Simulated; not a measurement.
# LaCoO3: the cost of one run

All numbers are computed with the Python package of the program. Level of theory: DFT PBEsol, plane waves, PAW.

## Step 1: The structure

Symmetry: R-3c, No. 167, trigonal system. Conventional cell: a = 5.421 Å, b = 5.421 Å, c = 12.985 Å, α = 90.00°, β = 90.00°, γ = 120.00°. Around La (site symmetry 32) lie 9 O at 2.43 to 2.69 Å. Around Co (site symmetry -3) lie 6 O at 1.92 Å. O (site symmetry 2) has 2 Co at 1.92 Å and 3 La at 2.43 to 2.69 Å as nearest neighbours.

No structure file is read: the coordinates are typed or built in the script.

## Step 2: Script

run_survey.py reads:

```python
from collections import Counter
import warnings

import dft as az
import numpy as np
from pymatgen.core import Structure
from pymatgen.symmetry.analyzer import SpacegroupAnalyzer

params = {
    "mesh": (6, 6, 6),
    "smearing": "methfessel_paxton",
    "xc": "PBEsol",
}


def main() -> None:
    warnings.simplefilter("ignore", az.DeckWarning)

    lattice = az.Lattice.of(
        [2.710665, 1.565003, 4.328481],
        [-2.710665, 1.565003, 4.328481],
        [0.0, -3.130007, 4.328481],
    )
    sites = [
        ("La", [0.25, 0.25, 0.25], 0.0),
        ("La", [0.75, 0.75, 0.75], 0.0),
        ("Co", [0.0, 0.0, 0.0], 2.5),
        ("Co", [0.5, 0.5, 0.5], -2.5),
        ("O", [0.19785, 0.30215, 0.75], 0.0),
        ("O", [0.75, 0.19785, 0.30215], 0.0),
        ("O", [0.30215, 0.75, 0.19785], 0.0),
        ("O", [0.80215, 0.69785, 0.25], 0.0),
        ("O", [0.25, 0.80215, 0.69785], 0.0),
        ("O", [0.69785, 0.25, 0.80215], 0.0),
    ]
    cell = az.Crystal(lattice=lattice)
    for symbol, position, moment in sites:
        cell = cell.atom(symbol, position, moment=moment or None)

    job = (
        cell.calculation()
        .spin("collinear")
        .mixing("broyden")
        .kpoints(*params["mesh"])
        .pseudopotentials("paw")
        .occupations(params["smearing"])
        .functional(params["xc"])
        .density_of_states(energy_step=0.1, method="smearing", broadening_width=0.2)
        .density()
    )
    with warnings.catch_warnings(record=True) as caught:
        warnings.simplefilter("always")
        done = job.run(threads=1, pin="off")
    print("warnings raised:", sorted(w.category.__name__ for w in caught) or "none")
    r = done.report

    print("%-22s %14.5f eV" % ("F = E - TS", r["free_energy_ev"]))
    print("%-22s %14.5f eV" % ("E", r["internal_energy_ev"]))
    print("%-22s %14.5f eV" % ("Harris-Foulkes", r["harris_foulkes_ev"]))
    print("%-22s %14.5f eV" % ("Fermi level", r["fermi_energy_ev"]))

    print(f"net moment {r['magnetization_mub']:.3f} muB, absolute {r['absolute_magnetization_mub']:.3f} muB")
    for index, (site, m) in enumerate(zip(done.lattice.sites, r["site_moments_mub"])):
        print(f"  {index:2d} {site.symbol:2s} {m:7.3f}")

    dos = done.density_of_states()
    energy = np.asarray(dos.energies_ev) - dos.fermi_ev
    states, count = np.asarray(dos.spin_summed_g_bin_mean_per_ev), np.asarray(dos.spin_summed_integrated)
    g_fermi = float(np.interp(0.0, energy, states))
    print(f"g(E_F) = {g_fermi:.3f} states/eV per cell")
    gamma = np.pi ** 2 / 3 * 8.617333e-5 ** 2 * g_fermi * 96485.33e3 / len(done.lattice.sites)
    print(f"bare Sommerfeld coefficient {gamma:.2f} mJ/(mol of atoms K^2)")
    for low, high in ((-10, -6), (-6, -3), (-3, 0), (0, 3)):
        print(f"states between {low} and {high} eV: {np.interp(high, energy, count) - np.interp(low, energy, count):.3f}")

    final = Structure(done.lattice.cell_ang, [s.symbol for s in done.lattice.sites], [s.position_frac for s in done.lattice.sites])
    analyser = SpacegroupAnalyzer(final, symprec=0.01)
    standard = analyser.get_conventional_standard_structure()
    print(analyser.get_crystal_system(), analyser.get_space_group_symbol(), len(standard), "atoms in the conventional cell")
    print("a b c (A):", [round(x, 4) for x in standard.lattice.abc], " angles:", [round(x, 2) for x in standard.lattice.angles])
    print(f"mass density {float(final.density):.3f} g/cm^3")

    for index, site in enumerate(final):
        near = final.get_neighbors(site, 4.5)
        edge = 1.15 * min(n.nn_distance for n in near)
        shell = Counter((round(n.nn_distance, 2), n.specie.symbol) for n in near if n.nn_distance < edge)
        print(f"{index:2d} {site.specie.symbol:2s}", ", ".join(f"{count} {symbol} at {d:.2f}" for (d, symbol), count in sorted(shell.items())))

    rho = done.density()
    up, down = (channel.density_e_per_ang3 for channel in rho.channels)
    voxel = rho.cell_volume_ang3 / up.size
    print([str(channel.component) for channel in rho.channels], rho.dims)
    print(f"integral of up - down {np.sum(up - down) * voxel:.4f}, of its modulus {np.sum(np.abs(up - down)) * voxel:.4f} muB on the grid")
    print(f"spin density from {np.min(up - down):.4f} to {np.max(up - down):.4f} e/A^3")


if __name__ == "__main__":
    main()
```

## Step 3: The input behind the calls

The package turns the script's settings into the engine's input:

```yaml
crystal:
  lattice:
    - [2.710665, 1.565003, 4.328481]
    - [-2.710665, 1.565003, 4.328481]
    - [0.0, -3.130007, 4.328481]
  atoms:
    - { symbol: La, position: [0.25, 0.25, 0.25] }
    - { symbol: La, position: [0.75, 0.75, 0.75] }
    - { symbol: Co, position: [0.0, 0.0, 0.0], spin: 2.5 }
    - { symbol: Co, position: [0.5, 0.5, 0.5], spin: -2.5 }
    - { symbol: O, position: [0.19785, 0.30215, 0.75] }
    - { symbol: O, position: [0.75, 0.19785, 0.30215] }
    - { symbol: O, position: [0.30215, 0.75, 0.19785] }
    - { symbol: O, position: [0.80215, 0.69785, 0.25] }
    - { symbol: O, position: [0.25, 0.80215, 0.69785] }
    - { symbol: O, position: [0.69785, 0.25, 0.80215] }
kpoints:
  mp_grid:
    grid: [6, 6, 6]
hamiltonian:
  xc: pbesol
  pseudopotentials:
    kind: paw
magnetization:
  spin_polarized: true
scf:
  mixing:
    algorithm: broyden
  occupations:
    method: methfessel_paxton
output:
  write_density: true
  dos:
    de: 0.1
    method:
      smearing:
        sigma: 0.2
```

## Step 4: Running it

Command:

```
> python run_survey.py
```

**Question.** How long does this script take on 1 thread of Intel Xeon 6975P-C (Granite Rapids), shared host, and how much memory does it need?

About 3.4 min, with a peak of 1.8 GiB.
